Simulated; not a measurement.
The cell below belongs to a search over invented structures; it isn't taken from experiment.

Input and command of a plane-wave DFT calculation:

```yaml
crystal:
  lattice:
    - [4.29372595, 0.0, 0.0]
    - [-2.14686297, 3.71847575, 0.0]
    - [0.0, 0.0, 15.24147817]
  atoms:
    - { symbol: Yb, position: [0.33333333, 0.66666667, 0.89749998] }
    - { symbol: Yb, position: [0.66666667, 0.33333333, 0.39749998] }
    - { symbol: Yb, position: [0.33333333, 0.66666667, 0.60250002] }
    - { symbol: Yb, position: [0.66666667, 0.33333333, 0.10250002] }
    - { symbol: Cd, position: [0.0, 0.0, 0.25] }
    - { symbol: Cd, position: [0.0, 0.0, 0.75] }
    - { symbol: Sb, position: [0.33333333, 0.66666667, 0.0809] }
    - { symbol: Sb, position: [0.66666667, 0.33333333, 0.5809] }
    - { symbol: Sb, position: [0.33333333, 0.66666667, 0.4191] }
    - { symbol: Sb, position: [0.66666667, 0.33333333, 0.9191] }
basis:
  ecutwfc: 420
kpoints:
  mp_grid: { grid: [4, 4, 1] }
hamiltonian:
  xc: pbe
scf:
  occupations: { method: gaussian, width: 0.2 }
  lower_state_search: "off"
output:
  forces: true
  stress: true
  eigenvalues: true
relax:
  adjacent_minimum: "off"
  f_tol: 0.08
  max_steps: 16
  cell: { stress_tol: 0.8 }
```

```bash
dft run input.yaml --threads 1 --pin off --max-ram 2560MiB --backend cpu --events-out ev --progress --plain --runs-dir out
```

Processor: Intel(R) Xeon(R) 6975P-C (Granite Rapids), 1 thread, on a host shared with other jobs.

Task: Estimate time, memory and problem size.

Result: About 100 s, peak memory 0.78 GiB. It solves 118 bands at 4 k points (after reduction by symmetry) with about 6741 plane waves (on the last cell), in 175 SCF iterations over 15 ionic steps.
